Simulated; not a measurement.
**What a trial cell of Sr2CaMoO6 relaxes into**

The calculation used DFT PBE, scalar-relativistic, plane waves, PAW. Cutoff 420 eV, Γ-centred k mesh, Gaussian smearing, no spin polarisation in the final step.

Sr2CaMoO6 was placed on the sites of a reported Sr2FeMoO6 cell (I4/mmm, No. 139), with Mo in place of Fe, Ca in place of Mo, at a guessed volume.

```xyz
10
Lattice="-2.8840 2.8840 4.0923 2.8840 -2.8840 4.0923 2.8840 2.8840 -4.0923" Properties=species:S:1:pos:R:3 pbc="T T T"
Sr    0.0000    2.8840    2.0461
Sr    2.8840    0.0000    2.0461
Ca    0.0000    0.0000    4.0923
Mo    0.0000    0.0000    0.0000
O     0.0000    0.0000    1.9234
O     0.0000    0.0000    6.2612
O     1.4305    1.4305    0.0000
O     1.4535   -1.4535    4.0923
O     1.4535    1.4535    4.0923
O    -1.4535    1.4535    4.0923
```

Cell and atoms relax at zero pressure; the relaxation can't lower the symmetry of the start. After a coarse first stage the cell is made exact in the group found at 0.06 Å.

Formation energies are uncorrected and refer to the elements' standard structures at the same level (O₂ as a molecule).

Problem. Describe the relaxed structure.

Solution. It ends in Fm-3m (No. 225). Conventional cell: a = 8.312 Å. Around Sr lie 12 O at 2.94 Å; Ca has 6 O at 2.24 Å; around Mo lie 6 O at 1.92 Å; O is coordinated by 1 Mo at 1.92 Å and 1 Ca at 2.24 Å.

```xyz
10
Lattice="0.0000 4.1561 4.1561 4.1561 0.0000 4.1561 4.1561 4.1561 0.0000" Properties=species:S:1:pos:R:3 pbc="T T T"
Sr    6.2341    6.2341    6.2341
Sr    2.0780    2.0780    2.0780
Ca    4.1561    4.1561    4.1561
Mo    0.0000    0.0000    0.0000
O     4.1561    4.1561    1.9204
O     4.1561    4.1561    6.3918
O     4.1561    1.9204    4.1561
O     6.3918    4.1561    4.1561
O     4.1561    6.3918    4.1561
O     1.9204    4.1561    4.1561
```

Problem. What are its volume, energy, density and gap?

Solution. The volume per atom is 14.36 Å³ and the density is 4.71 g/cm³. The energy over the elements is -2.618 eV/atom and the gap on the 6×6×6 mesh is 2.07 eV.

The final run used a 6×6×6 mesh on its 10-atom cell and 0.02 eV smearing. Symmetry constrained the relaxation, so the result can be a saddle point. The steps took of the order of 90 core-seconds in all.

Cost: 3 runs of about 1.5 core-minutes in all, on Arm Neoverse V1 (shared hosts).